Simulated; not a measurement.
## H started in the widest void in wurtzite CdS, 97 atoms, charge +1

All numbers come from an electronic-structure code (PAW, plane waves, no spin–orbit coupling) at the single k point (¼, ¼, ¼) without its symmetry partners. The atoms were relaxed with PBEsol in a fixed cell; other functionals are single points on those atoms unless said otherwise. The valence top and gap of the host come from its small cell on a dense mesh, with the band extrema sought between the mesh points, lined up by the mean potential, PBEsol gap 1.09 eV, HSE06 gap 2.26 eV. The charge correction uses an assumed dielectric constant of 9.0.

Cell: a = 12.371 Å, b = 14.284 Å, c = 13.421 Å, α = 90.00°, β = 90.00°, γ = 90.00°.

Nearest atoms after relaxation, from the placed atom (for vacancies from the middle of the vacant sites): S at 1.37 Å, Cd at 2.71 Å, Cd at 2.74 Å, Cd at 2.80 Å, S at 2.84 Å, S at 2.84 Å, Cd at 3.37 Å, Cd at 3.43 Å.

Chemical potentials μ are those of reference phases of the elements at zero temperature by the same functional (the usual solids, diamond for C, grey Sn, and the molecules H2, N2, O2, F2, Cl2, Br2 and S8).

| functional | E(defect) − E(host) − Σ nμ + q·E_VBM (eV) | monopole (eV) | alignment (eV) | formation energy at E_F = VBM (eV) | moment (μB) | wall time, shared host |
| --- | --- | --- | --- | --- | --- | --- |
| PBEsol | -0.22 | 0.17 | -0.05 | -0.10 | 0 (no spin) | 33 s on NVIDIA GB300 (relaxation) |
| HSE06 | -0.60 | 0.17 | -0.04 | -0.47 | 0 (no spin) | 2.5 min on NVIDIA GB300 |

HSE06 one-electron levels near the gap (the ten most localised at most), from the host's valence top, not corrected for the charge's images:

```csv
level (eV),spin,filling,atoms sharing it,element of the atom with most weight
-0.13,both,2.00,60.6,spread
-0.05,both,2.00,62.5,spread
```

All elements are taken at their own reference at once; growth conditions shift these energies, within the limits that competing phases set.

One k point and a cell of this size can leave errors of several tenths of an eV in such numbers.
